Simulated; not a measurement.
The elements of this relaxed trial crystal are hidden behind letters.

```
lattice vectors (Å)
   2.6735    0.0000    0.0000
   0.0000    2.6735    0.0000
   0.0000    0.0000   12.1627
fractional positions
X 0.0000 0.0000 0.8270
X 0.0000 0.0000 0.1730
X 0.0000 0.0000 0.3906
X 0.0000 0.0000 0.6094
Z 0.5000 0.5000 0.0000
Q 0.5000 0.5000 0.2810
Q 0.5000 0.5000 0.5000
Q 0.5000 0.5000 0.7190
```

Theory: DFT PBE, scalar-relativistic, plane waves, PAW. Plane waves to 420 eV, a 12×12×4 mesh through Γ for the 8-atom cell and 0.10 eV Gaussian smearing; collinear spin.

| Item | Value |
| --- | --- |
| Space group | P4/mmm (No. 123) |
| Conventional cell | a = 2.674 Å, c = 12.163 Å |
| Volume per atom | 10.87 Å³ |
| Density | 3.84 g/cm³ |
| Formation energy | −1.35 eV/atom |
| Gap on the 12×12×4 mesh of the 8-atom cell | 0 eV (a metal) |
| Net moment per atom | 0.27 μB |

Energies are uncorrected and count from the elements' standard states at the same level.

Question: X is an s-block element of period 3, Z is a d-block element of period 4 and Q is a p-block element of period 2. Which elements are they?

Answer: X = Mg, Z = Fe, Q = O, so the formula is Mg4FeO3. Density times volume gives a mean mass of 3.84 × 10.87/1.6605 = 25.1 u per atom, and this set has 25.1 u. Mg on its first site has 4 O at 2.30 Å, 5 Mg at 2.65–2.67 Å and 4 Fe at 2.83 Å; around Fe lie 4 Fe at 2.67 Å and 8 Mg at 2.83 Å; O on a site of symmetry 4mm is surrounded by 8 Mg at 2.30–2.31 Å and 5 O at 2.66–2.67 Å; 2 more sites not described. Other sets within the hints have nearly the same mass, so mass alone doesn't settle it; this one was computed.

No Hubbard U is applied to the 3d shell of Fe. The magnetic state reached may not be the lowest. Symmetry constrained the relaxation, so the result can be a saddle point. Another cell of the same search, in P4/nmm, lies 0.48 eV/atom lower, so this cell isn't the stable form at this level.

Run times: 3 of the runs behind this (PBE cell relaxation; inputs of 8 to 16 atoms) took 1.9 to 12 min of wall time each, on one thread of Intel Xeon Platinum 8259CL (Skylake/Cascade Lake). Launch command: `dft run input.yaml --threads 1 --pin off --max-ram 2560MiB --backend cpu --events-out ev --progress --plain --runs-dir out`. The hosts were shared, so the times are rough. The program was a development build.
